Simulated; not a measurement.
A relaxed cell of Y₄F₃ is given with its symmetry left out. The cell was found from a structure generator's guess, not taken from experiment.

These are results of an electronic-structure code, DFT PBE, scalar-relativistic, plane waves, PAW, not measurements. Cutoff 420 eV, Γ-centred mesh, Gaussian smearing, no spin polarisation.

```xyz
7
Lattice="5.4092 0.0000 0.0000 0.0000 5.4092 0.0000 0.0000 0.0000 5.3328" Properties=species:S:1:pos:R:3 pbc="T T T"
Y     1.3756    1.3756    1.3476
Y     4.0336    4.0336    1.3476
Y     4.0336    1.3756    3.9852
Y     1.3756    4.0336    3.9852
F     0.0000    0.0000    0.0000
F     0.0000    0.0000    2.6664
F     2.7046    2.7046    0.0000
```

Energies over the elements count from the elements' standard structures at the same level (F₂ as a molecule), with no fitted energy shifts.

**Question.** Find its symmetry and describe it.

**Answer.** P-42m (No. 111). Conventional cell: a = 5.409 Å, c = 5.333 Å. Y is surrounded by 3 F at 2.31–2.37 Å; F on its first site has 4 Y at 2.37 Å and 2 F at 2.67 Å; F on its second site is surrounded by 4 Y at 2.35 Å and 2 F at 2.67 Å; F on its third site is surrounded by 4 Y at 2.31 Å.

**Question.** How far does it lie from the elements in energy?

**Answer.** −2.18 eV/atom. It lies below the elements, which doesn't yet make it stable against other compounds or structures.

**Question.** Is it a metal?

**Answer.** Yes, bands cross the Fermi level on the 6×6×6 mesh.

**Question.** From what recipe could a structure generator have reached it?

**Answer.** One such recipe: species swapped into a database cell of Ti4H3 (P-42m, No. 111). Other recipes can lead to the same cell.

The last run used a 6×6×6 mesh for its 7-atom cell and Gaussian smearing of 0.10 eV. An odd number of electrons in the primitive cell allows no gap without spin; a larger cell or a magnetic state could open one. A later test with randomly moved atoms came back to the same energy, though modes that don't fit the test's cell weren't probed.

Wall-clock times with 7 atoms in the input, where recorded: PBE single point (2 runs), 49 to 58 s each; PBE cell relaxation (2 runs), 29 to 80 s each. They ran on one thread of Intel Xeon at 2.7 GHz. Launch command: `dft run input.yaml --threads 1 --pin off --max-ram 2560MiB --backend cpu --events-out ev --progress --plain --runs-dir out`. This isn't a like-for-like benchmark. The hosts were shared, and the program was a development build.
